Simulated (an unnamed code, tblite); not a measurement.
# ZnCdS$_{2}$ with GFN2-xTB from a Python script

These are simulated results from tblite 0.8.0, not measurements. The cell was built from a prototype and was relaxed with r2SCAN in plane waves (unnamed code). It may be hypothetical. All runs are without spin polarisation.

It is trigonal, P3m1 (No. 156); conventional cell a = 3.965 Å, c = 6.575 Å, 22.38 Å³ an atom. Around Zn lie 4 S at 2.33–2.40 Å; around Cd lie 4 S at 2.50–2.53 Å; around S lie 1 Zn at 2.33 Å and 3 Cd at 2.50 Å; around S lie 3 Zn at 2.40 Å and 1 Cd at 2.53 Å.

tblite solves periodic systems at the zone centre alone, so the script builds a cluster of 3×3×2 conventional cells (72 atoms), which folds in a coarse mesh of k points.

run.py reads:

```python
import json
from ase import Atoms
from ase.build import make_supercell
from ase.units import Bohr, GPa, Hartree
from tblite.interface import Calculator

atoms = Atoms(['Zn', 'Cd', 'S', 'S'],
              cell=[[3.96530431, 0.0, 0.0], [-1.98265215, 3.43405426, 0.0], [0.0, 0.0, 6.57509633]],
              scaled_positions=[[0.333333333, 0.666666667, -0.000710483], [0.666666667, 0.333333333, 0.506132856], [0.333333333, 0.666666667, 0.353090332], [0.666666667, 0.333333333, 0.891487295]],
              pbc=True)
cluster = make_supercell(atoms, [[3, 0, 0], [0, 3, 0], [0, 0, 2]])
calc = Calculator('GFN2-xTB', cluster.numbers, cluster.positions / Bohr, lattice=cluster.cell[:] / Bohr, periodic=cluster.pbc)
calc.set('temperature', 0.02 / Hartree)
calc.set('max-iter', 150)
res = calc.singlepoint()
levels = res.get('orbital-energies') * Hartree
nv = round(res.get('orbital-occupations').sum() / 2)
cells = len(cluster) // len(atoms)
out = {'energy_per_cell': res.get('energy') * Hartree / cells, 'homo': levels[nv - 1], 'lumo': levels[nv],
       'stress': (-res.get('virial') * Hartree / cluster.get_volume() / GPa).tolist(), 'charges': res.get('charges')[:len(atoms)].tolist(), 'electrons': 2 * nv / cells}
json.dump(out, open('results.json', 'w'))
for key, value in out.items():
    print(key, value)
```

Command: `python run.py`.

The log:

```
------------------------------------------------------------
  cycle        total energy    energy error   density error
------------------------------------------------------------
      1     -123.7301124982  -1.2404077E+02   6.2872085E-01
      2     -135.6272711408  -1.1897159E+01   5.5753237E-01
      3     -140.8236964912  -5.1964254E+00   2.3407106E-01
      4     -141.1686629012  -3.4496641E-01   1.3414462E-01
      5     -141.2813492438  -1.1268634E-01   4.0662577E-02
      6     -141.2897764467  -8.4272029E-03   2.5160140E-02
      7     -141.2985240795  -8.7476328E-03   2.3462224E-02
      8     -141.0891138657   2.0941021E-01   4.5554443E-02
      9     -141.2900597478  -2.0094588E-01   5.2588322E-03
     10     -141.2914697739  -1.4100262E-03   2.9846052E-03
     11     -141.2912016195   2.6815440E-04   2.8145063E-03
     12     -141.2915557445  -3.5412498E-04   5.1891923E-04
     13     -141.2915645997  -8.8551553E-06   2.5475541E-04
     14     -141.2915647813  -1.8162933E-07   1.8415348E-04
     15     -141.2915649195  -1.3822785E-07   4.8255111E-05
     16     -141.2915649447  -2.5151223E-08   1.8727509E-05
------------------------------------------------------------

energy_per_cell -213.5966286497977
homo -9.881620458857942
lumo -9.457448894930016
stress [[3.064021643103106, -2.5726175152575397e-05, 3.244671844566771e-07], [-2.572617515234821e-05, 3.0639920898630253, -1.8142441598747098e-07], [3.2446718430970653e-07, -1.8142441602813465e-07, 1.6642826128483181]]
charges [0.3077863886960269, 0.3425976542475977, -0.3555250607076323, -0.2948608648801404]
electrons 16.0
```

The cycle table is in hartree for the whole cluster, and the lines after it are in eV (the energy for one cell). The printed stress is in GPa and positive in compression, and the pressure is its mean diagonal.

GFN2-xTB gives a gap of 0.42 eV. On the same cell, plane-wave PBE (unnamed code, 12×12×4 k points and the special points) gives a gap of 1.39 eV and r2SCAN a gap of 1.88 eV; on shared hosts these took about 19 and 48 core-seconds on the 4-atom cell. Semilocal gaps usually lie below measured ones. xTB was fitted to molecules, so gaps, charges and pressures of solids can be far off, and the gap also depends on the size of the cluster.

The same script was run on cells scaled at fixed shape and fractional coordinates:

```csv
volume (Å³/atom),energy (meV/atom),"pressure (GPa, positive in compression)",gap (eV)
19.70,105.9,10.85,1.64
21.04,35.8,6.07,0.94
22.38,0.0,2.60,0.42
23.73,-10.7,0.21,0.09
25.07,-6.4,-1.13,0.00
```

A Birch-Murnaghan fit puts the minimum at 23.92 Å³/atom, 6.9 % above the given cell, with a bulk modulus of 31.8 GPa at fixed shape.

xTB was fitted mostly to molecules, and a small cluster samples few k points, so gaps, pressures and kinks along a curve can be far from a solid's.

The runs are scalar-relativistic, without spin-orbit coupling.
